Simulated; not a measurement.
The cell below belongs to a search over invented structures; it isn't taken from experiment.

Input and command of a plane-wave DFT calculation:

```yaml
crystal:
  lattice:
    - [1.9837338637, -5.5432828329, 0.0]
    - [1.9837338637, 5.5432828329, 0.0]
    - [0.0, 0.0, 4.7386387793]
  atoms:
    - { symbol: Nd, position: [0.3637913451, 0.6362086549, 0.25] }
    - { symbol: Nd, position: [0.6362086549, 0.3637913451, 0.75] }
    - { symbol: Pd, position: [0.0846774597, 0.9153225403, 0.25] }
    - { symbol: Pd, position: [0.9153225403, 0.0846774597, 0.75] }
basis:
  ecutwfc: 660
kpoints:
  mp_grid: { grid: [10, 10, 8] }
hamiltonian:
  xc: pbe
  pseudopotentials:
    kind: paw
    paw: { Nd: "pseudopotentials/pbe/nc/lanthanide_3plus/Nd.nc.paw" }
scf:
  occupations: { method: gaussian, width: 0.1 }
output:
  forces: true
  stress: true
  eigenvalues: true
relax:
  adjacent_minimum: "off"
  f_tol: 0.01
  max_steps: 30
  cell: { stress_tol: 0.1, fix: [volume] }
```

```bash
dft run input.yaml --threads 1 --pin off --max-ram 2816MiB --backend cpu --events-out ev --progress --plain --runs-dir out
```

Processor: Arm Neoverse V1, 1 thread, on a host shared with other jobs.

Task: How long does it run, and how much memory does it take?

Result: About 4.9 min, peak memory 0.98 GiB. It solves 35 bands at 155 k points (after reduction by symmetry) with about 4005 plane waves, in 39 SCF iterations over 5 ionic steps.

With its 4f electrons in the core of a norm-conserving potential, the lanthanide is trivalent by construction, without f bands, f moments or other valences.
